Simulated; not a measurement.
The calculation used an electronic-structure code, DFT PBE, scalar-relativistic, plane waves, PAW. Settings: cutoff 420 eV, Γ-centred meshes spaced at most about 0.3 Å⁻¹, and about 0.25 Å⁻¹ or finer for metals (2π included), Gaussian smearing. Collinear spin in cells that started with moments and kept them past the coarse steps, no spin elsewhere.

All energies are static (0 K, no zero-point motion). All come from trial cells, and lower structures may exist.

Problem. Which of these relaxed structures of CrAu2 is the lowest in energy?
A. Space group Pn-3m (No. 224), cubic, a = 5.771 Å. Cr has 4 Au at 2.50 Å; Au is surrounded by 2 Cr at 2.50 Å.
B. Space group P6_3/mmc (No. 194), hexagonal, a = 2.982 Å, c = 13.682 Å. Around Cr lie 6 Au at 2.78 Å and 6 Cr at 2.98 Å; Au is surrounded by 3 Cr at 2.78 Å and 9 Au at 2.98–3.01 Å.
C. Space group P6_3/mmc (No. 194), hexagonal, a = 2.930 Å, c = 14.502 Å. Cr has 6 Au at 2.78 Å and 6 Cr at 2.93 Å; Au has 3 Cr at 2.78 Å and 7 Au at 2.84–2.93 Å.

Solution. B. It has the 2H molybdenite type, space group P6_3/mmc (No. 194); the next, C, with space group P6_3/mmc (No. 194), lies 42 meV/atom higher. Largest moments: B 3.5 μB, C 3.4 μB, A 3.4 μB. Counting all near atoms (those within 1.25 times the shortest distance at each site), the lowest has Cr 12, Au 12 and the next has Cr 12, Au 10. Even the lowest lies +0.29 eV/atom against the elements.

Spin–orbit coupling, which can matter for Au, is left out. The magnetic state reached may not be the lowest. Cells relaxed within their symmetry can be saddle points. Some structure types and database cells were kept out of the candidates from the start, so a known form may be missing.

Run times: 3 of the runs behind this (PBE cell relaxation; inputs of 6 atoms) took 2.9 to 8.2 min of wall time each, on one thread of Arm Neoverse V2. Launch command: `dft run input.yaml --threads 1 --pin off --max-ram 2560MiB --backend cpu --events-out ev --progress --plain --runs-dir out`. The hosts were shared, so the times are rough. The program was a development build.
